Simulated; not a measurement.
## Which arrangement of a defect in wurtzite AlP is lowest?

Calculated with an electronic-structure code (density functional theory, PAW, plane waves); no spin–orbit coupling unless a column names it. Supercell Al47GaP47, charge +1, a = 11.585 Å, b = 13.377 Å, c = 12.676 Å, α = 90.00°, β = 90.00°, γ = 90.00°, the single k point (¼, ¼, ¼). All starts hold the same atoms, so total energies compare directly. Each was relaxed with PBEsol in a fixed cell; other functionals are single points on PBEsol atoms.

Starts (places in fractions of the cell):
- start 1: Ga started on an Al site and a P vacancy, 9.77 Å apart at the start at (0.500, 0.417, 0.500; 0.000, 0.833, 0.937)
- start 2: Ga started on an Al site and a P vacancy, 2.37 Å apart at the start at (0.500, 0.417, 0.500; 0.333, 0.333, 0.437)
- start 3: Ga started on an Al site and a P vacancy, 3.96 Å apart at the start at (0.500, 0.417, 0.500; 0.500, 0.417, 0.187)
- start 4: Ga started on an Al site and a P vacancy, 2.38 Å apart at the start at (0.500, 0.417, 0.500; 0.500, 0.417, 0.687)

Task: Which start is likely to end lowest, and by about how much?

Result: PBEsol: start 2, by 0.01 eV over the next; r²SCAN: start 2, by 0.00 eV over the next.

```tsv
start	PBEsol energy above the lowest (eV)	r²SCAN energy above the lowest (eV)	moment (μB, PBEsol)	nearest atoms at the end (Å)
start 1	0.13	0.15	0 (no spin)	P 2.36, P 2.36, P 2.36, P 2.37
start 2	0.00	0.00	0 (no spin)	P 2.32, P 2.32, P 2.32
start 3	0.13	0.14	0 (no spin)	P 2.36, P 2.36, P 2.36, P 2.36
start 4	0.01	0.00	0 (no spin)	P 2.31, P 2.31, P 2.31, P 3.54
```

The functionals agree on the lowest. The two lowest structures lie within 0.01 eV by r²SCAN, inside the errors of such a cell. By r²SCAN, against the pair started farthest apart (start 1), the nearest (start 2) lies 0.15 eV lower; the far pair isn't yet free of its partner and images.

Nearest atoms count from the first placed atom, else from the first vacant site. Each end is a point of small forces, not tested as a minimum, and a lower structure may exist that no start reached.

Run times: 8 timed runs behind this (inputs of 95 atoms) took 7.9 to 17 s of wall time each (median 9.2 s), on one NVIDIA GB300 GPU, with 8 threads of Arm Neoverse V2. For example: r2SCAN single point (4 runs), 8.9 to 9.4 s each; PBEsol relaxation (3 runs), 7.9 to 16 s each. Launch command: `dft run in.yaml --threads 8 --pin off --max-ram 118750MiB --runs-dir r --events-out ev --progress --plain --backend cuda --devices 0,`. Each time covers all that its run computed. The hosts were shared with other jobs. The program was a development build.
